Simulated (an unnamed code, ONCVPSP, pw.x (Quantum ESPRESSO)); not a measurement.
boron: does the ONCV potential hold in the solid?

| Quantity | Value |
| --- | --- |
| Element | boron |
| Generator | ONCVPSP 4.0.1.1 (patched build) |
| Type | optimised norm-conserving Vanderbilt (ONCV) |
| Functional | PBE |
| Relativity | scalar-relativistic |
| Frozen core | [He] |
| Valence charge | 3 |
| Reference configuration | 2s1.5 2p1.5 |
| Partial waves | 2s: rc 1.30 bohr, ncon 4, nbas 7, qcut 5.5 1/bohr, 1 projector; 2p: rc 2.70 bohr, ncon 3, nbas 7, qcut 6.2 1/bohr, 1 projector; d scattering state at 0.22 Ha: rc 2.35 bohr, ncon 3, nbas 7, qcut 4.3 1/bohr, 2 projectors, debl 1.6 Ha |
| Local potential | polynomial inside 1.05 bohr (lpopt 1, dvloc0 0 Ha) |
| Core correction | Teter function, fcfact 5.25, rcfact 1.15 |

Atomic tests: cutoffs needed: 12 Ha and 18 Ha (the cutoffs (Ha) at which the residual kinetic energy of the hardest occupied pseudo-wave falls to 1 and 0.1 mHa per electron); ghost test: no bound ghost flagged; no localised positive-energy state flagged; largest excitation error: +244 meV (all-electron minus pseudo) for 2s1 2p0, out of 4 test configurations.

Crystal test: sc B in pw.x 7.5, no spin, 17³ k-points, Fermi–Dirac smearing 0.01 Ry, cutoffs 50/200 Ry. The reference is all-electron LAPW (unnamed code) with the same functional, mesh and smearing; V0 and B0 come from Birch–Murnaghan fits to the pressures at five volumes. Errors are pseudo minus all-electron; Δ is the rms difference of the E(V) curves that follow from these fits, minima aligned, over ±6 % about the mean V0. Mesh and smearing are coarse, so the numbers serve the comparison and aren't converged zero-temperature values; the lattice is a test structure that the element need not adopt.

All-electron: a0 = 1.886 Å (V0 = 6.71 Å³/atom), B0 = 233.9 GPa.

Problem. How far does the potential miss the all-electron equation of state?

Solution. mean pressure error (GPa): -5.30; a0 (Å): 1.871; a0 error (%): -0.81; B0 error (%): -3.8; Δ (meV/atom): 8.2. The largest radius (2.70 bohr) exceeds half the bond length (1.78 bohr), so the spheres overlap, which is one possible source of error among others. This is a poor potential for the solid.

| V (Å³/atom) | P all-electron (GPa) | P pseudo (GPa) |
| --- | --- | --- |
| 6.385 | 12.58 | 5.81 |
| 6.553 | 5.67 | -0.26 |
| 6.721 | -0.49 | -5.70 |
| 6.889 | -5.97 | -10.54 |
| 7.057 | -10.85 | -14.85 |

Problem. At the middle volume, how do free energy and pressure move when the wave cutoff is lowered (ecutrho kept at four times it)?

Solution.

```csv
cutoff (Ry),shift of F (meV/atom),shift of P (GPa)
22,+69.3,-6.56
30,+6.0,-0.83
40,+0.5,+0.11
```

The run at the middle volume (165 k-points, 5 iterations) took about 5.5 s on one core of a shared host (Neoverse-N1, 64 threads, 124 GiB, load 57).
